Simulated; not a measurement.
# What DFT gives for LuZrH$_{2}$

```xyz
4
Lattice="-2.2610 2.1851 2.7002 2.1078 -2.1299 2.5352 2.1305 1.9994 -2.6565" Properties=species:S:1:pos:R:3 pbc="T T T"
Zr    0.0302    0.2340    0.0709
H    -0.1745    2.3509    1.4057
H     2.0114   -0.0667    1.3484
Lu   -0.2052    0.6385    2.7003
```

Level: PBE, collinear spin; 420 eV; 6×6×6 (shifted by 0.5, 0.5, 0.5 steps) mesh; fermi-dirac occupations (width 0.1 eV); the program, fixed geometry.

The state carries no moments; the state need not be the lowest.

(1) Where is the largest force?

(2) How is the charge shared?

(3) What is the formation energy?

(4) Describe some of the short contacts.

(5) Metal or insulator?

Origin: a cell with a point defect, so it need not be a known compound. Caveats: the input typed no starting moments; the k mesh is coarse if the cell is a metal; atoms or cell far from equilibrium.

Answers

(1) The largest is on Lu4: 2.85 eV/Å, components (0.52, -2.67, -0.85). It makes 154° with the line to a nearest neighbour, H3 at 2.00 Å, pointing away from it.

(2) Bader charges in e: Lu +0.74, Zr +0.57, H -0.65. In the mean Lu gives up most and H takes most.

(3) 0.63 eV an atom against the elements' usual phases (free molecules for gases, crystals otherwise, with no correction for O₂ or N₂), so at this geometry it isn't bound against them. Relaxing would lower it.

(4) H–Lu at 2.00 Å: least valence density 0.39 e/Å³ and ELF 0.22 there. Zr–H at 2.22 Å: least valence density 0.28 e/Å³ and ELF 0.23 there. Both are smooth PAW fields, read partly inside the augmentation spheres.

(5) It is a metal, with about 2.2 states/eV a cell as the mean within 0.25 eV of the Fermi level, mostly Zr d (52 %) and Lu d (37 %).

Cost: the run behind this (4 atoms in its input) took 1.7 min on one thread (processor not recorded). The program was a development build.
